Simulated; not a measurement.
Level of theory: DFT PBE, scalar-relativistic, plane waves, PAW. Settings: cutoff 420 eV, Γ-centred meshes spaced at most about 0.3 Å⁻¹, and about 0.25 Å⁻¹ or finer for metals (2π included), Gaussian smearing. No spin polarisation in the final relaxations.

These are static total energies at zero pressure.

Two forms of Si3P2 were relaxed alike.

A.

```yaml
crystal:
  lattice:
    - [4.31917, 0.00000, 0.00000]
    - [-2.15959, 3.74051, 0.00000]
    - [0.00000, 0.00000, 4.95279]
  atoms:
    - { symbol: Si, position: [0.66667, 0.33333, 0.24932] }
    - { symbol: Si, position: [0.33333, 0.66667, 0.75068] }
    - { symbol: Si, position: [0.00000, 0.00000, 0.00000] }
    - { symbol: P, position: [0.66667, 0.33333, 0.75353] }
    - { symbol: P, position: [0.33333, 0.66667, 0.24647] }
```

B.

```yaml
crystal:
  lattice:
    - [3.45577, 0.00000, 0.00000]
    - [0.00000, 3.45577, 0.00000]
    - [0.00000, 0.00000, 6.66507]
  atoms:
    - { symbol: Si, position: [0.00000, 0.00000, 0.00000] }
    - { symbol: Si, position: [0.50000, 0.00000, 0.70553] }
    - { symbol: Si, position: [0.00000, 0.50000, 0.29447] }
    - { symbol: P, position: [0.50000, 0.00000, 0.32829] }
    - { symbol: P, position: [0.00000, 0.50000, 0.67171] }
```

Question: Which is lower in energy, and by how much?

Answer: B is lower, by 54 meV/atom. A has space group P-3m1 (No. 164), 16.0 Å³/atom and no gap on its mesh; B has space group P-4m2 (No. 115), 15.9 Å³/atom and no gap. Counting P atoms around Si (those within 1.25 times the shortest such distance or 1.15 times the sum of covalent radii; the shortest distance is added where it is long for a bond; a slash parts the counts of unlike sites), A has Si 5/6 from 2.8 Å and B has Si 4 from 2.8 Å/5. Even the lower one lies +0.30 eV/atom against the reference forms of the elements (uncorrected), so neither is stable at this level. In A, Si on a site of symmetry 3m is surrounded by 5 P at 2.46–2.50 Å and 3 Si at 2.78 Å; around Si on a site of symmetry -3m lie 6 P at 2.78 Å and 6 Si at 2.78 Å; P is surrounded by 5 Si at 2.46–2.50 Å and 3 Si at 2.78 Å. In B, around Si on a site of symmetry -4m2 lie 4 Si at 2.61 Å and 4 P at 2.79 Å; Si on a site of symmetry 2mm is surrounded by 5 P at 2.45–2.51 Å and 2 Si at 2.61 Å; P has 5 Si at 2.45–2.51 Å and 2 Si at 2.79 Å. Both come from invented guesses.

Cells relaxed within their symmetry can be saddle points.

Cost: of two of the runs behind this (PBE cell relaxation; inputs of 5 atoms), the shorter took 21 s of wall time and the longer 34 s, on one thread of AMD EPYC 9R45 (Zen 5). Launch command: `dft run input.yaml --threads 1 --pin off --max-ram 2560MiB --backend cpu --events-out ev --progress --plain --runs-dir out`. The hosts were shared, so the times are rough. The program was a development build.
